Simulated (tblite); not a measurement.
Settings test, tblite on SnI₂

Simulated with tblite 0.8.0. This is a test of settings. The cell was built from a prototype and was relaxed with r2SCAN in plane waves (unnamed code). Not every such cell is a known phase. All runs are without spin polarisation.

Space group Fm-3m (No. 225), cubic; conventional cell a = 7.829 Å, 39.99 Å³ an atom. Sn has 8 I at 3.39 Å; I has 4 Sn at 3.39 Å.

The base run uses GFN2-xTB on a cluster of 12 atoms.

```python
import json
from ase import Atoms
from ase.build import make_supercell
from ase.units import Bohr, GPa, Hartree
from tblite.interface import Calculator

atoms = Atoms(['Sn', 'I', 'I'],
              cell=[[0.0, 3.91440203, 3.91440203], [3.91440203, 0.0, 3.91440203], [3.91440203, 3.91440203, 0.0]],
              scaled_positions=[[0.0, 0.0, 0.0], [0.25, 0.25, 0.25], [0.75, 0.75, 0.75]],
              pbc=True)
cluster = make_supercell(atoms, [[-1, 1, 1], [1, -1, 1], [1, 1, -1]])
calc = Calculator('GFN2-xTB', cluster.numbers, cluster.positions / Bohr, lattice=cluster.cell[:] / Bohr, periodic=cluster.pbc)
calc.set('temperature', 0.02 / Hartree)
calc.set('max-iter', 150)
res = calc.singlepoint()
levels = res.get('orbital-energies') * Hartree
nv = round(res.get('orbital-occupations').sum() / 2)
cells = len(cluster) // len(atoms)
out = {'energy_per_cell': res.get('energy') * Hartree / cells, 'homo': levels[nv - 1], 'lumo': levels[nv],
       'stress': (-res.get('virial') * Hartree / cluster.get_volume() / GPa).tolist(), 'charges': res.get('charges')[:len(atoms)].tolist(), 'electrons': 2 * nv / cells}
json.dump(out, open('results.json', 'w'))
for key, value in out.items():
    print(key, value)
```

Command: `python run.py`. It took 0.96 s on 1 thread of Arm Neoverse V2, on a shared host, peak memory 0.09 GiB.

It converged with a gap of 3.77 eV and a pressure of 3.79 GPa (positive in compression). xTB was fitted to molecules, so gaps, charges and pressures of solids can be far off.

Each further run moved one setting: temperature (electronic temperature in eV); accuracy (scale of the thresholds); cluster (size of the cluster in conventional cells). Changes are from the base run, which isn't itself converged in every setting; energies of another Hamiltonian, functional, basis or charge aren't compared, and those at a high electronic temperature are mostly its entropy term.

```
                            setting  how it ended  gap change (eV)  energy change (meV/atom)  pressure change (GPa)  time (s)
                  temperature = 0.3     converged             0.00                      -0.7                  -0.01      0.95
                    accuracy = 0.01     converged             0.00                       0.0                   0.00      0.96
                    accuracy = 10.0     converged             0.00                       0.0                   0.00      0.89
accuracy = 1000.0 (poor on purpose)     converged             0.02                      -5.7                  -0.09      0.82
                    cluster = 2x2x2     converged            -0.14                    -146.4                  -2.55         8
```

temperature = 0.3 changes nothing that matters here. accuracy = 0.01 changes nothing that matters here. accuracy = 10.0 changes nothing that matters here.

No spin-orbit coupling is included; it can move band edges with weight on the heavy atoms by tenths of an eV.
